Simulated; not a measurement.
Energy ranking of TeMo₂ structures

Theory: DFT PBE, scalar-relativistic, plane waves, PAW. Settings: cutoff 420 eV, Γ-centred meshes spaced at most about 0.3 Å⁻¹, and about 0.25 Å⁻¹ or finer for metals (2π included), Gaussian smearing. No spin polarisation.

Formation energies are uncorrected and refer to the elements' standard structures at the same level.

All energies are static (0 K, no zero-point motion). Larger cells and other orderings weren't all tried, so the list isn't exhaustive. For metals, differences of a few meV/atom aren't resolved. Spin–orbit coupling, which can matter for Te, is left out. The reference form of Te is held partly by dispersion forces, which this level lacks.

Invented guesses were relaxed alike, and ends that match in structure were merged. ΔE counts from the first row. Coordination counts Te atoms around Mo (those within 1.25 times the shortest such distance or 1.15 times the sum of covalent radii; a plus sign parts nearer from farther groups; a slash parts the counts of unlike sites). The ends were matched against large subsets of the Crystallography Open Database and the Materials Project, so a missing match doesn't prove that a structure is unreported.

```json
{"#": "1", "reached from": "a relaxed cell, shaken at random and relaxed again", "type and space group": "Pmn2_1 (No. 31)", "atoms": "6", "Å³/atom": "19.8", "coordination": "Mo 4/5", "ΔE (meV/atom)": "0", "gap on mesh (eV)": "0.00", "in databases": "no match"}
{"#": "2", "reached from": "YbS2 type (P4/nmm)", "type and space group": "Cu2Sb, P4/nmm (No. 129)", "atoms": "6", "Å³/atom": "19.7", "coordination": "Mo 4/5", "ΔE (meV/atom)": "12", "gap on mesh (eV)": "0.00", "in databases": "no match"}
{"#": "3", "reached from": "Si2Mo type (I4/mmm)", "type and space group": "MoSi2 (C11b), I4/mmm (No. 139)", "atoms": "3", "Å³/atom": "17.6", "coordination": "Mo 4+1", "ΔE (meV/atom)": "140", "gap on mesh (eV)": "0.00", "in databases": "no match"}
{"#": "4", "reached from": "BaSn2 type (P-3m1)", "type and space group": "P-3m1 (No. 164)", "atoms": "3", "Å³/atom": "19.3", "coordination": "Mo 3", "ΔE (meV/atom)": "141", "gap on mesh (eV)": "0.00", "in databases": "no match"}
```

The lowest: Space group Pmn2_1 (No. 31), orthorhombic, a = 4.303 Å, b = 6.798 Å, c = 4.067 Å. Te is surrounded by 9 Mo at 2.86–3.18 Å; around Mo on its first site lie 1 Mo at 2.47 Å, 2 Mo at 2.63 Å, 5 Mo at 2.84–2.97 Å, 1 Te at 2.86 Å and 3 Te at 3.04–3.18 Å; Mo on its second site has 1 Mo at 2.47 Å, 2 Mo at 2.63 Å, 1 Mo at 2.84 Å and 5 Te at 2.96–3.10 Å. Its energy over the elements is +0.27 eV/atom. A positive value: parting into the elements would lower its energy. An observed structure of this formula, if there is one, may be missing.

```
Te Mo
1.0
     4.30310    0.00000    0.00000
     0.00000    6.79838    0.00000
     0.00000    0.00000    4.06679
Te Mo
2 4
Direct
  0.00000 0.17104 0.00276
  0.50000 0.82896 0.50276
  0.50000 0.51477 0.96927
  0.00000 0.48523 0.46927
  0.00000 0.73563 0.02793
  0.50000 0.26437 0.52793
```

The second: Space group P4/nmm (No. 129), tetragonal, a = 4.187 Å, c = 6.746 Å. Around Te lie 9 Mo at 2.96–3.04 Å; Mo on a site of symmetry -4m2 is surrounded by 4 Mo at 2.62 Å, 4 Mo at 2.96 Å and 4 Te at 3.04 Å; Mo on a site of symmetry 4mm has 4 Mo at 2.62 Å and 5 Te at 2.96–3.03 Å. Counting Te atoms around Mo, the first and the second both have Mo 4/5. The first is the arrangement of the second in a distorted form. Cells relaxed within their symmetry can be saddle points.

Space group P4/nmm:1 (No. 129). a = 4.187 Å, b = 4.187 Å, c = 6.746 Å, α = 90.00°, β = 90.00°, γ = 90.00°
```json
{"atom": "Te", "site": "2c", "symmetry": "4mm", "x": "0.0000", "y": "0.5000", "z": "0.6723"}
{"atom": "Mo", "site": "2a", "symmetry": "-4m2", "x": "0.0000", "y": "0.0000", "z": "0.0000"}
{"atom": "Mo", "site": "2c", "symmetry": "4mm", "x": "0.0000", "y": "0.5000", "z": "0.2339"}
```

Some types were kept out of the candidates beforehand, so the set may lack a known form.
